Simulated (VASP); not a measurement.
Crystal: CrF2.

```xyz
3
Lattice="2.6821 -1.6442 0.0000 2.6821 1.6442 0.0000 -0.0026 0.0000 3.7823" Properties=species:S:1:pos:R:3 pbc="T T T"
Cr    0.0000    0.0000    0.0000
F     3.6893    0.0000    1.0927
F     1.6723    0.0000    2.6896
```

The cell comes from a database or a generator and needn't be the stable form of this composition.

Program: VASP 6.6.1. Alike in all runs: task single point; potentials or basis VASP PAW PBE potentials, release 64 (Cr_pv, F); cell as given; k mesh 7 × 7 × 5; cutoff (eV) 520; smearing gaussian 0.05 eV.

Question: Order these runs on this cell by their pressure, lowest first.
A. level PBEsol+U; spin off; U Cr d U = 2 eV
B. level PBEsol+U; spin collinear, random start; U Cr d U = 7 eV
C. level PBE+U; spin collinear, random start; U Cr d U = 6 eV
D. level PBE+U; spin off; U Cr d U = 2 eV

Answer: A (-7.5 GPa), D (-4.2 GPa), B (8.2 GPa), C (13.3 GPa).

Caveats: the PAW data sets were made with another functional, which shifts forces and pressure a little (some runs); a cell with one magnetic atom can't hold antiferromagnetic order, which such compounds often take (some runs); U without spin polarisation on a metal has little footing (some runs).

Not every run made on this cell is shown here.

Wall times with 3 atoms in the input: PBE+U single point (2 runs), 38 to 63 s each on one MPI rank of AMD EPYC 9R45 (Zen 5); PBEsol+U single point (2 runs), 2 to 3.3 min each on one MPI rank of AMD EPYC 7R43 (Zen 3). Launch command: `mpirun -np 1 vasp_std > vasp.out`. Each time covers all that its run computed. The hosts were shared with other jobs, which can slow a run.
